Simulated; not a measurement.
Free-standing sheet of LaSeBr, relaxed with PBE+D3(BJ):

```
La Se Br
1.0
     4.44115    0.00000    0.00000
    -2.22058    3.84615    0.00000
     0.00000    0.00000   32.00000
La Se Br
1 1 1
Cartesian
  0.0000 0.0000 16.1575
  0.0000 2.5641 17.4849
  2.2206 1.2820 14.3576
```

All runs: unnamed code, plane waves and PAW. First level: PBE+D3(BJ), scalar-relativistic. Cutoff 420 eV; k points 6×6×1 on the computed 3-atom cell (Γ-centred); Gaussian smearing, width 0.02 eV; no spin polarisation. The sheet is isolated along c (Coulomb cut-off).

* Band gap on the sampled k points: 3.16 eV
* Least direct gap: 3.20 eV
* Ionisation potential from the Kohn-Sham band edge: 7.00 eV (top face), 6.29 eV (bottom face)
* Electron affinity from the Kohn-Sham band edge: 3.84 eV (top face), 3.13 eV (bottom face)

(1) What does PBE+D3(BJ) with spin-orbit coupling give at the same atoms (6×6×1 mesh, 420 eV)?

Empty f levels come out too low without a Hubbard U and can form the conduction band's edge or flat bands above it. The sheet is a generated trial structure of the 1T type, which may not exist.

Results:

(1) Band gap on the sampled k points 3.10 eV; least direct gap 3.14 eV; ionisation potential from the Kohn-Sham band edge 6.93 eV (top face), 6.22 eV (bottom face); electron affinity from the Kohn-Sham band edge 3.84 eV (top face), 3.13 eV (bottom face).

Spin-orbit coupling narrows the gap by 0.07 eV: against the vacuum the valence top moves by +0.07 eV and the conduction bottom by 0.00 eV.

Wall time of the runs with 3 atoms in the input: PBE+D3(BJ) single point, 35 s; PBE+D3(BJ) single point with spin-orbit coupling, 2 min. They ran on 2 threads of Arm Neoverse V2. Launch command: `dft run input.yaml --threads 2 --pin off --max-ram 5632MiB --backend cpu --events-out ev --progress --plain --runs-dir out`. The times give a sense of scale, and aren't a controlled comparison. The hosts were shared, and the program was a development build.
